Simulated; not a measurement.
# YN: what a change of element does

Level of theory: DFT, PBE, scalar-relativistic, spin polarisation where moments were expected; plane waves to 420 eV with PAW datasets, Gaussian smearing of 0.05 eV.

YN was relaxed to zero pressure in the rocksalt structure.

The structure is cubic, space group Fm-3m (No. 225). The conventional cell has a = 4.906 Å, b = 4.906 Å, c = 4.906 Å, α = 90.00°, β = 90.00°, γ = 90.00°. Around Y (site symmetry m-3m) lie 6 N at 2.45 Å. Around N (site symmetry m-3m) lie 6 Y at 2.45 Å. Neighbours are those within 15 % of a site's shortest distance, so a longer bond may be listed from one end only.

Results for YN: a (Å) 4.906, V (Å³/atom) 14.76, shortest unlike bond (Å) 2.45, gap (eV) 0.21, B0 (GPa) 159, E_f (eV/atom) -1.70.

Task: All N is replaced by Sb and the cell relaxed again in the same space group. What comes out?

Result: YSb: a (Å) 6.205, V (Å³/atom) 29.86, shortest unlike bond (Å) 3.10, gap (eV) semimetal (overlap 1.1), B0 (GPa) 60, E_f (eV/atom) -1.18.

The volume changes by +102.3 %, or +26.5 % in mean length, and the shortest unlike bond by 0.65 Å. The bulk modulus goes from 159.3 to 59.8 GPa. The formation energy moves by 0.52 eV/atom, so YN is the more strongly bound against its own elements. For N, Sb the 3 valence electrons of Y just fill the anion's shell; these members are gapped or semimetallic.

Spin–orbit coupling is left out, which matters for the heaviest elements here. Semimetal marks a closed-shell electron count whose filled and empty bands touch or overlap (in eV, over the k-mesh); semilocal functionals overstate such overlaps, so the smaller ones may in fact be gaps. The gaps are differences of one-electron levels. Semilocal functionals put them too low, often by a third to a half, so a small gap or a slight overlap here can be a sizeable gap in the solid. E_f is the formation energy from the elements run alike, at 0 K, without zero-point energy or any correction for the binding of gas molecules; it is good to about 0.01 eV/atom as a calculation.

All runs used the PAW datasets of the set soft_2.

Cost: 16 of the runs behind this (PBE single point; inputs of 2 atoms) took 0.92 to 10 s of wall time each (median 1.3 s), on 2 threads of Arm Neoverse V1. Launch command: `dft run input.yaml --threads 2 --pin off --max-ram 2662MiB --backend cpu --events-out ev --progress --plain --runs-dir out`. The hosts were shared with other jobs. The program was a development build.
